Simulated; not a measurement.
# S: one cell under several functionals

How much do pressure and electronic structure of S hang on the functional? The cell is held and solved under LDA, PBEsol, r²SCAN.

Computed with an electronic-structure code (DFT, scalar-relativistic, functionals as named in each step, unless a step's input says otherwise).

1 further run of the same task is left out (set aside as unsound or not needed).

**1. Starting point**

It takes space group Pm-3m (No. 221, cubic). Conventional cell: a = 2.580 Å, b = 2.580 Å, c = 2.580 Å, α = 90.00°, β = 90.00°, γ = 90.00°. S (site symmetry m-3m) is surrounded by 6 S at 2.58 Å.

Coordinates:

```
CELL_PARAMETERS angstrom
2.58029 0.00000 0.00000
0.00000 2.58029 0.00000
0.00000 0.00000 2.58029
ATOMIC_POSITIONS crystal
S 0.00000 0.00000 0.00000
```

**2. LDA, LAPW**

Contents of input.yaml:

```yaml
crystal:
  lattice:
    - [2.5802925836, 0.0, 0.0]
    - [0.0, 2.5802925836, 0.0]
    - [0.0, 0.0, 2.5802925836]
  atoms:
    - { symbol: S, position: [0.0, 0.0, 0.0] }
kpoints:
  mp_grid: { grid: [16, 16, 16] }
  band_path:
    path:
      - [0.0, 0.0, 0.0]
      - [0.0, 0.5, 0.0]
      - [0.5, 0.5, 0.0]
      - [0.0, 0.0, 0.0]
      - [0.5, 0.5, 0.5]
      - [0.0, 0.5, 0.0]
      - [0.5, 0.5, 0.5]
      - [0.5, 0.5, 0.0]
    npoints: 5
scf:
  occupations: { method: fermi_dirac, width: 0.08 }
hamiltonian:
  xc: lda
  pseudopotentials: { kind: all_electron, lapw: { basis_error: 0.001 } }
output:
  forces: true
  stress: true
  eigenvalues: true
```

The log of the run, shortened:

```text
LAPW: plane waves up to 6.925 Å⁻¹, error target 1.0e-3 eV per atom; small_component_spin mean_spin; S in spheres of 1.290 Å, 14 of its electrons in bands, Dirac shells []
[...]
Pseudopotentials: kind: all_electron
Pseudopotential: S, LAPW, valence charge 14, Koelling and Harmon's equation, gaussian nucleus
Functional definition: SPW92
[...]
Crystal: 1 atoms, lattice volume = 17.179 Å³
Basis set: ecut = 182.70448177138405 eV, 93 PW (Γ), exchange–correlation at level 2
Bands: 11, of which v1, the nominal top of the filled ones, is band 7 counted from 1 (6 counted from 0)
Symmetry: 48 space group operations
Space group: Pm-3m (ITA 221), of the structure as read, at distance tolerance 2.6e-5 Å
k-points: 165 of 4096
[...]
SCF iter   1: F=—  HF=-10829.849264 eV  |F-HF|=—  |Δ(HF+E_count)|=         —  Δρ=1.26e-2  dr2=1.81e-2  ethr=1.30e-4  ⟨swp⟩=3.0  Hψ=13379  notcnv=0
[...]
SCF iter   5: F=-10829.846690 eV  HF=-10829.846690 eV  |F-HF|=2.73e-8  |Δ(HF+E_count)|=   2.52e-6  Δρ=4.81e-6  dr2=3.45e-9  ethr=1.49e-8  ⟨swp⟩=2.1  Hψ=4980  notcnv=0
[...]
NSCF: frozen V_eff on 36 k-points
SCF converged after 5 iterations
Free energy (F): -10829.846690 eV
[...]
E sigma→0 (E₀):  -10829.842428 eV
Entropy (-TS):   -0.008523 eV (-8.523 meV/atom)
Fermi energy:    9.136257 eV
[...]
--- Forces (eV/Å), atoms counted from 1 ---
  atom   1  S      0.00000000     0.00000000     0.00000000
[...]
--- Stress (GPa, compression-positive) ---
       -5.570395       0.000000       0.000000
        0.000000      -5.570395       0.000000
        0.000000       0.000000      -5.570395
  P = ⅓ Tr σ = -5.5704 GPa (-55.704 kbar)
--- Band table (eV; the first three rows and the last of 165) ---
  k-point 0: bands = ["-196.7105", "-142.4352", "-142.4352", "-142.4352", "-7.7058", "10.6890", "10.6890", "10.6890", "16.4183", "16.4183", "19.2053"]
[...]
```

It took 3.2 s on 1 thread, shared host.

Read from it: pressure -5.57 GPa; no gap.

**3. LDA, PAW**

input.yaml, as its differences from that of step 2:

```diff
@@ -24,3 +24,3 @@
   xc: lda
-  pseudopotentials: { kind: all_electron, lapw: { basis_error: 0.001 } }
+  pseudopotentials: { kind: paw }
 output:
@@ -29 +29,2 @@
   eigenvalues: true
+  efg: { contact_densities: true }
```

The log of the run, shortened:

```text
[...]
Pseudopotentials: kind: paw
Pseudopotential: S, paw, valence charge 6, recommended cutoff 420 eV (normal)
[... 1 set-up line as earlier in the session ...]
[...]
Crystal: 1 atoms, lattice volume = 17.179 Å³
Basis set: ecut = 420 eV, 341 PW (Γ)
Bands: 7, of which v1, the nominal top of the filled ones, is band 3 counted from 1 (2 counted from 0)
[... 2 set-up lines as earlier in the session ...]
k-points: 165 of 4096
[...]
SCF iter   1: F=—  HF=-869.153819 eV  |F-HF|=—  |Δ(HF+E_count)|=         —  Δρ=3.87e-3  dr2=1.03e-3  ethr=1.77e-3  ⟨swp⟩=6.4  Hψ=10320  notcnv=0
[...]
SCF iter   6: F=-869.153907 eV  HF=-869.153907 eV  |F-HF|=7.40e-10  |Δ(HF+E_count)|=   7.53e-9  Δρ=2.26e-6  dr2=1.03e-9  ethr=2.83e-10  ⟨swp⟩=1.3  Hψ=3402  notcnv=0
[...]
NSCF: frozen V_eff on 36 k-points
SCF converged after 6 iterations
Free energy (F): -869.153907 eV
[...]
E sigma→0 (E₀):  -869.149643 eV
Entropy (-TS):   -0.008528 eV (-8.528 meV/atom)
Fermi energy:    8.134049 eV
[...]
--- Forces (eV/Å), atoms counted from 1 ---
  atom   1  S      0.00000000    -0.00000000     0.00000000
[...]
--- Stress (GPa, compression-positive) ---
       -5.605979       0.000000       0.000000
       -0.000000      -5.605979       0.000000
        0.000000       0.000000      -5.605979
  P = ⅓ Tr σ = -5.6060 GPa (-56.060 kbar)
--- PAW observables at the nuclei: V_zz in 10²¹ V/m², potentials from the cell's mean, atoms counted from 1 ---
  atom   1  S  V_zz =    -0.000000   η = 0.0000   by run symmetry: forbidden
            electrostatic potential = -1632.796917 V   contact ρ = 19620.355684 e/Å³
--- Band table (eV; the first three rows and the last of 165) ---
  k-point 0: bands = ["-8.7077", "9.6861", "9.6861", "9.6861", "15.4199", "15.4199", "18.2022"]
[...]
```

It took 1.5 s on 1 thread, shared host.

In short: pressure -5.61 GPa; no gap.

**4. PBEsol, LAPW**

input.yaml, as its differences from that of step 3:

```diff
@@ -23,4 +23,4 @@
 hamiltonian:
-  xc: lda
-  pseudopotentials: { kind: paw }
+  xc: pbesol
+  pseudopotentials: { kind: all_electron, lapw: { basis_error: 0.001 } }
 output:
@@ -29,2 +29 @@
   eigenvalues: true
-  efg: { contact_densities: true }
```

The log of the run, shortened:

```text
LAPW: plane waves up to 6.922 Å⁻¹, error target 1.0e-3 eV per atom; small_component_spin mean_spin; S in spheres of 1.290 Å, 14 of its electrons in bands, Dirac shells []
[...]
[... 2 set-up lines as earlier in the session ...]
Functional definition: PBEsol
[...]
Crystal: 1 atoms, lattice volume = 17.179 Å³
Basis set: ecut = 182.5685993291273 eV, 93 PW (Γ), exchange–correlation at level 2
Bands: 11, of which v1, the nominal top of the filled ones, is band 7 counted from 1 (6 counted from 0)
[... 2 set-up lines as earlier in the session ...]
k-points: 165 of 4096
[...]
SCF iter   1: F=—  HF=-10845.105939 eV  |F-HF|=—  |Δ(HF+E_count)|=         —  Δρ=1.23e-2  dr2=1.57e-2  ethr=1.13e-4  ⟨swp⟩=3.0  Hψ=13428  notcnv=0
[...]
SCF iter   5: F=-10845.106077 eV  HF=-10845.106077 eV  |F-HF|=1.33e-8  |Δ(HF+E_count)|=   5.11e-6  Δρ=5.95e-6  dr2=6.89e-9  ethr=1.42e-8  ⟨swp⟩=2.9  Hψ=5208  notcnv=0
[...]
NSCF: frozen V_eff on 36 k-points
SCF converged after 5 iterations
Free energy (F): -10845.106077 eV
[...]
E sigma→0 (E₀):  -10845.101877 eV
Entropy (-TS):   -0.008399 eV (-8.399 meV/atom)
Fermi energy:    9.275971 eV
[...]
--- Forces (eV/Å), atoms counted from 1 ---
  atom   1  S     -0.00000000     0.00000000    -0.00000000
[...]
--- Stress (GPa, compression-positive) ---
       -4.135807       0.000000       0.000000
        0.000000      -4.135807       0.000000
        0.000000       0.000000      -4.135807
  P = ⅓ Tr σ = -4.1358 GPa (-41.358 kbar)
--- Band table (eV; the first three rows and the last of 165) ---
  k-point 0: bands = ["-197.2312", "-142.3117", "-142.3117", "-142.3117", "-7.6198", "10.8412", "10.8412", "10.8412", "16.5256", "16.5256", "19.4097"]
[...]
```

Wall time 3.4 s (1 thread, shared host).

This run gives: pressure -4.14 GPa; no gap.

**5. PBEsol, PAW**

input.yaml, as its differences from that of step 4:

```diff
@@ -24,3 +24,3 @@
   xc: pbesol
-  pseudopotentials: { kind: all_electron, lapw: { basis_error: 0.001 } }
+  pseudopotentials: { kind: paw }
 output:
@@ -29 +29,2 @@
   eigenvalues: true
+  efg: { contact_densities: true }
```

The log of the run, shortened:

```text
[...]
[... 3 set-up lines as earlier in the session ...]
[...]
Crystal: 1 atoms, lattice volume = 17.179 Å³
Basis set: ecut = 420 eV, 341 PW (Γ), exchange–correlation on 36×36×36 points (8 copies of the dense FFT grid, shifted against one another)
Bands: 7, of which v1, the nominal top of the filled ones, is band 3 counted from 1 (2 counted from 0)
[... 2 set-up lines as earlier in the session ...]
k-points: 165 of 4096
[...]
SCF iter   1: F=—  HF=-884.483113 eV  |F-HF|=—  |Δ(HF+E_count)|=         —  Δρ=2.82e-3  dr2=1.34e-3  ethr=1.77e-3  ⟨swp⟩=6.4  Hψ=10328  notcnv=0
[...]
SCF iter   6: F=-884.483051 eV  HF=-884.483051 eV  |F-HF|=6.02e-8  |Δ(HF+E_count)|=   7.40e-7  Δρ=2.19e-5  dr2=9.79e-8  ethr=1.67e-9  ⟨swp⟩=2.6  Hψ=3984  notcnv=0
[...]
NSCF: frozen V_eff on 36 k-points
SCF converged after 6 iterations
Free energy (F): -884.483051 eV
[...]
E sigma→0 (E₀):  -884.478849 eV
Entropy (-TS):   -0.008404 eV (-8.404 meV/atom)
Fermi energy:    8.277563 eV
[...]
--- Forces (eV/Å), atoms counted from 1 ---
  atom   1  S      0.00000000     0.00000000     0.00000000
[...]
--- Stress (GPa, compression-positive) ---
       -4.166224       0.000000       0.000000
        0.000000      -4.166224       0.000000
        0.000000       0.000000      -4.166224
  P = ⅓ Tr σ = -4.1662 GPa (-41.662 kbar)
--- PAW observables at the nuclei: V_zz in 10²¹ V/m², potentials from the cell's mean, atoms counted from 1 ---
  atom   1  S  V_zz =    -0.000000   η = 0.0000   by run symmetry: forbidden
            electrostatic potential = -1632.409957 V   contact ρ = 19716.492123 e/Å³
--- Band table (eV; the first three rows and the last of 165) ---
  k-point 0: bands = ["-8.6178", "9.8421", "9.8421", "9.8421", "15.5296", "15.5296", "18.4106"]
[...]
```

Wall time 1.6 s (1 thread, shared host).

Result: pressure -4.17 GPa; no gap.

**6. r²SCAN, LAPW**

input.yaml, as its differences from that of step 5:

```diff
@@ -23,4 +23,4 @@
 hamiltonian:
-  xc: pbesol
-  pseudopotentials: { kind: paw }
+  xc: r2scan
+  pseudopotentials: { kind: all_electron, lapw: { basis_error: 0.001 } }
 output:
@@ -29,2 +29 @@
   eigenvalues: true
-  efg: { contact_densities: true }
```

The log of the run, shortened:

```text
LAPW: plane waves up to 6.917 Å⁻¹, error target 1.0e-3 eV per atom; small_component_spin mean_spin; S in spheres of 1.290 Å, 14 of its electrons in bands, Dirac shells []
[...]
[... 2 set-up lines as earlier in the session ...]
Functional definition: r2SCAN
[...]
Crystal: 1 atoms, lattice volume = 17.179 Å³
Basis set: ecut = 182.2885903271068 eV, 93 PW (Γ), exchange–correlation at level 3
Bands: 11, of which v1, the nominal top of the filled ones, is band 7 counted from 1 (6 counted from 0)
[... 2 set-up lines as earlier in the session ...]
k-points: 165 of 4096
[...]
SCF iter   1: F=—  HF=-10865.961782 eV  |F-HF|=—  |Δ(HF+E_count)|=         —  Δρ=1.32e-2  dr2=2.11e-2  dr2_τ=2.51e-3  ethr=1.52e-4  ⟨swp⟩=3.0  Hψ=13371  notcnv=0
[...]
the basis was enlarged: its passes take 1.8 MiB over the memory plan, 1 of 1 planned eigensolver slots
[...]
SCF iter   6: F=-10865.987967 eV  HF=-10865.987967 eV  |F-HF|=1.17e-9  |Δ(HF+E_count)|=   6.34e-8  Δρ=1.59e-6  dr2=1.54e-10  dr2_τ=1.43e-10  ethr=1.15e-10  ⟨swp⟩=3.0  Hψ=5472  notcnv=0
[...]
NSCF: frozen V_eff on 36 k-points
SCF converged after 6 iterations
Free energy (F): -10865.987967 eV
[...]
E sigma→0 (E₀):  -10865.984290 eV
Entropy (-TS):   -0.007356 eV (-7.356 meV/atom)
Fermi energy:    9.260803 eV
[...]
--- Forces (eV/Å), atoms counted from 1 ---
  atom   1  S     -0.00000000     0.00000000     0.00000000
[...]
--- Stress (GPa, compression-positive) ---
       -0.928795       0.000000      -0.000000
        0.000000      -0.928795       0.000000
       -0.000000       0.000000      -0.928795
  P = ⅓ Tr σ = -0.9288 GPa (-9.288 kbar)
--- Band table (eV; the first three rows and the last of 165) ---
  k-point 0: bands = ["-202.4766", "-145.1870", "-145.1870", "-145.1870", "-8.5097", "10.8926", "10.8926", "10.8926", "16.9042", "16.9042", "20.5065"]
[...]
```

It took 4.3 s on 1 thread, shared host.

This run gives: pressure -0.93 GPa; no gap.

**7. r²SCAN, PAW**

input.yaml, as its differences from that of step 6:

```diff
@@ -24,3 +24,3 @@
   xc: r2scan
-  pseudopotentials: { kind: all_electron, lapw: { basis_error: 0.001 } }
+  pseudopotentials: { kind: paw }
 output:
@@ -29 +29,2 @@
   eigenvalues: true
+  efg: { contact_densities: true }
```

The log of the run, shortened:

```text
[...]
[... 1 set-up line as earlier in the session ...]
Pseudopotential: S, paw, valence charge 6, recommended cutoff 500 eV (meta_gga)
[... 1 set-up line as earlier in the session ...]
[...]
Crystal: 1 atoms, lattice volume = 17.179 Å³
Basis set: ecut = 500 eV, 461 PW (Γ), exchange–correlation on 80×80×80 points (64 copies of the dense FFT grid, shifted against one another)
Bands: 7, of which v1, the nominal top of the filled ones, is band 3 counted from 1 (2 counted from 0)
[... 2 set-up lines as earlier in the session ...]
k-points: 165 of 4096
[...]
SCF iter   1: F=—  HF=-905.148395 eV  |F-HF|=—  |Δ(HF+E_count)|=         —  Δρ=5.78e-3  dr2=3.47e-3  dr2_τ=3.95e-3  ethr=1.77e-3  ⟨swp⟩=6.4  Hψ=10415  notcnv=0
[...]
SCF iter   6: F=-905.155338 eV  HF=-905.155338 eV  |F-HF|=9.82e-11  |Δ(HF+E_count)|=  8.76e-10  Δρ=9.16e-7  dr2=5.97e-11  dr2_τ=4.62e-12  ethr=6.38e-12  ⟨swp⟩=1.2  Hψ=3435  notcnv=0
[...]
NSCF: frozen V_eff on 36 k-points
SCF converged after 6 iterations
Free energy (F): -905.155338 eV
[...]
E sigma→0 (E₀):  -905.151658 eV
Entropy (-TS):   -0.007359 eV (-7.359 meV/atom)
Fermi energy:    8.268663 eV
[...]
--- Forces (eV/Å), atoms counted from 1 ---
  atom   1  S      0.00000000    -0.00000000     0.00000000
[...]
--- Stress (GPa, compression-positive) ---
       -0.951897       0.000000       0.000000
        0.000000      -0.951897       0.000000
        0.000000      -0.000000      -0.951897
  P = ⅓ Tr σ = -0.9519 GPa (-9.519 kbar)
--- PAW observables at the nuclei: V_zz in 10²¹ V/m², potentials from the cell's mean, atoms counted from 1 ---
  atom   1  S  V_zz =    -0.000000   η = 0.0000   by run symmetry: forbidden
            electrostatic potential = -1632.027531 V   contact ρ = 19753.864712 e/Å³
--- Band table (eV; the first three rows and the last of 165) ---
  k-point 0: bands = ["-9.5001", "9.8995", "9.8995", "9.8995", "15.9139", "15.9139", "19.5163"]
[...]
```

It took 2.4 s on 1 thread, shared host.

In short: pressure -0.95 GPa; no gap.

**8. Functionals side by side**

| run | pressure (GPa) | SCF cycles, all passes | time |
| --- | --- | --- | --- |
| LDA, LAPW | -5.57 | 5 | 3.2 s |
| LDA, PAW | -5.61 | 6 | 1.5 s |
| PBEsol, LAPW | -4.14 | 5 | 3.4 s |
| PBEsol, PAW | -4.17 | 6 | 1.6 s |
| r²SCAN, LAPW | -0.93 | 6 | 4.3 s |
| r²SCAN, PAW | -0.95 | 6 | 2.4 s |

**9. Results**

| quantity | value |
| --- | --- |
| pressure, LDA (LAPW) | -5.57 GPa |
| pressure, PBEsol (LAPW) | -4.14 GPa |
| pressure, r²SCAN (LAPW) | -0.93 GPa |

In words: LAPW pressures run LDA (-5.6 GPa) < PBEsol (-4.1 GPa) < r²SCAN (-0.9 GPa); a lower pressure means a smaller equilibrium volume. Over the pairs set side by side here (LDA, PBEsol, r²SCAN), PAW stays within 0.04 GPa of LAPW.
